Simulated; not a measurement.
# LaN: the cell at several levels of theory

The task here is to estimate one member of a computed series from the others.

Code: an electronic-structure code. PAW datasets, plane waves, zero pressure. Simulation only: spin-unpolarised, and no claim that this is the phase found in nature.

1 further run of the same task is left out (for a known fault of the program).

### The structure to begin with

This is the cell as the run starts from it, not yet at rest; its lengths are not the crystal's.

It is cubic, Pm-3m (No. 221); a = 3.400 Å in the conventional setting, 19.64 Å³ an atom. Around La lie 8 N at 2.94 Å; around N lie 8 La at 2.94 Å.

As a file:

```cif
data_structure
_symmetry_space_group_name_H-M 'Pm-3m'
_symmetry_Int_Tables_number 221
_cell_length_a 3.3996
_cell_length_b 3.3996
_cell_length_c 3.3996
_cell_angle_alpha 90.000
_cell_angle_beta 90.000
_cell_angle_gamma 90.000
_cell_volume 39.29
loop_
_atom_site_label
_atom_site_type_symbol
_atom_site_symmetry_multiplicity
_atom_site_Wyckoff_symbol
_atom_site_fract_x
_atom_site_fract_y
_atom_site_fract_z
_atom_site_occupancy
La1 La 1 a 0.00000 0.00000 0.00000 1
N1 N 1 b 0.50000 0.50000 0.50000 1
```

Set-up of the first run:

input.yaml

```yaml
crystal:
  lattice:
    - [3.3995561644, 0.0, 0.0]
    - [0.0, 3.3995561644, 0.0]
    - [0.0, 0.0, 3.3995561644]
  atoms:
    - { symbol: La, position: [0.0, 0.0, 0.0] }
    - { symbol: "N", position: [0.5, 0.5, 0.5] }
kpoints:
  mp_grid: { grid: [8, 8, 8] }
hamiltonian:
  xc: pbe
scf:
  occupations: { method: fermi_dirac, width: 0.02 }
relax:
  f_tol: 0.005
  cell: {}
```

Run with:

```sh
$ dft run input.yaml --threads 2 --pin off --max-ram 2211MiB --backend cpu --events-out ev --progress --plain --runs-dir out
```

Among the steps run: Relaxing with PBE; r2SCAN: cell and atoms; PBEsol: cell and atoms; LDA: cell and atoms; Relaxation with HSE06.

One of the session's tables, all rows but one given; the rest of the session is left out.

| level | a (Å) | volume (Å³/atom) |
| --- | --- | --- |
| PBE | 3.171 | 15.947 |
| r2SCAN | 3.166 | 15.869 |
| PBEsol | ? | ? |
| LDA | 3.099 | 14.883 |
| HSE06 | 3.153 | 15.677 |

**Question.** Estimate the row for PBEsol.

As computed: a (Å): 3.124; volume (Å³/atom): 15.245. In the column «a (Å)» it lies between LDA (3.099) and HSE06 (3.153).

The first relaxation changed the volume by -18.8 % from the start. LDA gives the smallest cell and PBE the largest; they differ by 7.2 % in volume, a mean of 2.3 % in length. The meshes differ: PBE 8×8×8, r2SCAN 8×8×8, PBEsol 8×8×8, LDA 8×8×8, HSE06 6×6×6.

Caveats from the session: Warnings in the runs' records: filled band counts differ across k points.

Wall time of the runs with 2 atoms in the input: LDA relaxation, 19 s; r2SCAN relaxation, 19 s; PBE relaxation, 21 s; PBEsol relaxation, 23 s; HSE06 relaxation, 4.7 min. They ran on 2 threads of Intel Xeon at 2.5 GHz (Skylake/Cascade Lake). The times give a sense of scale, and aren't a controlled comparison. The hosts were shared, and the program was a development build.
